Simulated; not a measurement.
An O vacancy in wurtzite ZnO, 95 atoms, charge 0

All numbers come from an electronic-structure code (PAW, plane waves, no spin–orbit coupling) at the Γ point alone. The atoms were relaxed with PBEsol in a fixed cell; other functionals are single points on those atoms unless said otherwise. The valence top and gap of the host come from its small cell on a dense mesh, with the band extrema sought between the mesh points, lined up by the mean potential, PBEsol gap 0.70 eV, HSE06 gap 2.53 eV.

Cell: a = 9.690 Å, b = 11.189 Å, c = 10.429 Å, α = 90.00°, β = 90.00°, γ = 90.00°.

Nearest atoms after relaxation, from the placed atom (for vacancies from the middle of the vacant sites): Zn at 1.82 Å, Zn at 1.83 Å, Zn at 1.86 Å, Zn at 1.86 Å, O at 3.14 Å, O at 3.14 Å, O at 3.14 Å, O at 3.14 Å.

Chemical potentials μ are those of reference phases of the elements at zero temperature by the same functional (the usual solids, diamond for C, grey Sn, and the molecules H2, N2, O2, F2, Cl2, Br2 and S8).

```tsv
functional	E(defect) − E(host) − Σ nμ + q·E_VBM (eV)	monopole (eV)	alignment (eV)	formation energy at E_F = VBM (eV)	moment (μB)	wall time, shared host
PBEsol	3.09	0.00	0.00	3.09	0 (no spin)	49 s on 7 threads of Neoverse-V2 (relaxation)
```

Task: Estimate the formation energy and moment that HSE06 gives on these atoms.

Result: 3.57 eV at E_F = VBM, moment 0 (no spin).

HSE06 one-electron levels near the gap (the ten most localised at most), from the host's valence top:

| level (eV) | spin | filling | atoms sharing it | element of the atom with most weight |
| --- | --- | --- | --- | --- |
| -0.17 | both | 2.00 | 69.8 | spread |
| -0.10 | both | 2.00 | 69.3 | spread |
| -0.09 | both | 2.00 | 69.8 | spread |
| 0.70 | both | 2.00 | 14.1 | Zn |

All elements are taken at their own reference at once; growth conditions shift these energies, within the limits that competing phases set.

One k point and a cell of this size can leave errors of several tenths of an eV in such numbers.
